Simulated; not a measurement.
# Electric field gradients in ZrO2

The cell is a structure deposited in the COD whose atoms were relaxed with PBE, the cell held.

```cif
data_ZrO2
_symmetry_space_group_name_H-M 'Pca2_1'
_symmetry_Int_Tables_number 29
_cell_length_a 5.2600
_cell_length_b 5.0680
_cell_length_c 5.0770
_cell_angle_alpha 90.000
_cell_angle_beta 90.000
_cell_angle_gamma 90.000
loop_
_atom_site_label
_atom_site_type_symbol
_atom_site_symmetry_multiplicity
_atom_site_Wyckoff_symbol
_atom_site_fract_x
_atom_site_fract_y
_atom_site_fract_z
Zr Zr 4 a 0.9690 0.7329 0.7535
O5 O 4 a 0.6315 0.9287 0.8894
O9 O 4 a 0.7672 0.4610 0.0011
```

One atom of each set is listed.

Level of theory: DFT, r2SCAN, plane waves and PAW, scalar-relativistic, 500 eV cutoff, Γ-centred 6×6×6 k-points, Fermi–Dirac smearing 0.02 eV.

C_Q = eQV_zz/h, which is 24.18 MHz for Q = 1 b and V_zz = 10²¹ V/m²; η = (V_xx − V_yy)/V_zz.

91Zr: I = 5/2, Q = -176.0 mb; 17O: I = 5/2, Q = -25.58 mb. Quadrupole moments are those of Pyykkö's year-2017 table.

| site | atoms | first shell | V_zz (10²¹ V/m²) | η | C_Q (MHz) |
| --- | --- | --- | --- | --- | --- |
| Zr | 4 | 7 O at 2.04–2.26 Å | 4.49 | 0.82 | -19.1 |
| O5 | 4 | 3 Zr at 2.04–2.16 Å; also 1 Zr at 3.28 Å | -2.62 | 0.66 | 1.62 |
| O9 | 4 | 4 Zr at 2.13–2.26 Å | 2.22 | 0.22 | -1.37 |

Without spin–orbit coupling (the program notes it for Zr) the gradients can shift by some per cent, and by up to a factor of two, as the program warns.

Hardware: 4 threads of AMD EPYC 9R45 (Zen 5) (x86_64; 16 cores open to the job, memory cap 8.0 GiB, no GPU), a shared host with a load of 0.2 a core. Wall time 12 s, CPU time 42 s, peak memory 1 GiB.
